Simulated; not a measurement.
Method: DFT PBE, scalar-relativistic, plane waves, PAW. Settings: cutoff 420 eV, Γ-centred meshes spaced at most about 0.3 Å⁻¹, and about 0.25 Å⁻¹ or finer for metals (2π included), Gaussian smearing. Cells run with spin keep no moment; the others have no spin polarisation.

Temperature and zero-point effects are left out.

Two relaxed structures of ZrSi4Ru:

A.

```
Zr Si Ru
1.0
     0.00000    3.51447    3.51447
     3.51447    0.00000    3.51447
     3.51447    3.51447    0.00000
Zr Si Ru
1 4 1
Direct
  0.75000 0.75000 0.75000
  0.37442 0.37442 0.37442
  0.87675 0.37442 0.37442
  0.37442 0.37442 0.87675
  0.37442 0.87675 0.37442
  0.00000 0.00000 0.00000
```

B.

```
Zr Si Ru
1.0
     2.97936    0.00000    0.00000
    -1.48968    2.58020    0.00000
     0.00000    0.00000   12.08182
Zr Si Ru
1 4 1
Direct
  0.00000 0.00000 0.50000
  0.66667 0.33333 0.14707
  0.33333 0.66667 0.31204
  0.33333 0.66667 0.68796
  0.66667 0.33333 0.85293
  0.00000 0.00000 0.00000
```

**Question.** Which form is favoured at zero pressure, and by what margin per atom?

**Answer.** B is lower, by 221 meV/atom. A has space group F-43m (No. 216), 14.5 Å³/atom and no gap on its mesh; B has space group P-6m2 (No. 187), 15.5 Å³/atom and no gap. Counting Si atoms around Ru and Zr (those within 1.25 times the shortest such distance or 1.15 times the sum of covalent radii, 1.27 where that leaves under three), A has Zr 12, Ru 12 and B has Zr 6, Ru 6. A holds Si–Si bonds in all directions (shortest 2.47 Å); in B the shortest Si–Si distance is 2.63 Å, near bonding range too. The lower one is the more open, so pressure narrows the difference. In A, Zr is surrounded by 12 Si at 2.92 Å and 4 Ru at 3.04 Å; Si has 6 Si at 2.47–2.50 Å, 3 Ru at 2.91 Å and 3 Zr at 2.92 Å; Ru is surrounded by 12 Si at 2.91 Å and 4 Zr at 3.04 Å. In B, Zr has 6 Si at 2.85 Å and 6 Zr at 2.98 Å; around Si on its first site lie 3 Ru at 2.47 Å, 3 Si at 2.63 Å and 6 Si at 2.98 Å; around Ru lie 6 Si at 2.47 Å and 6 Ru at 2.98 Å; 1 more site not described. Both come from invented guesses.

Cells relaxed within their symmetry can be saddle points.
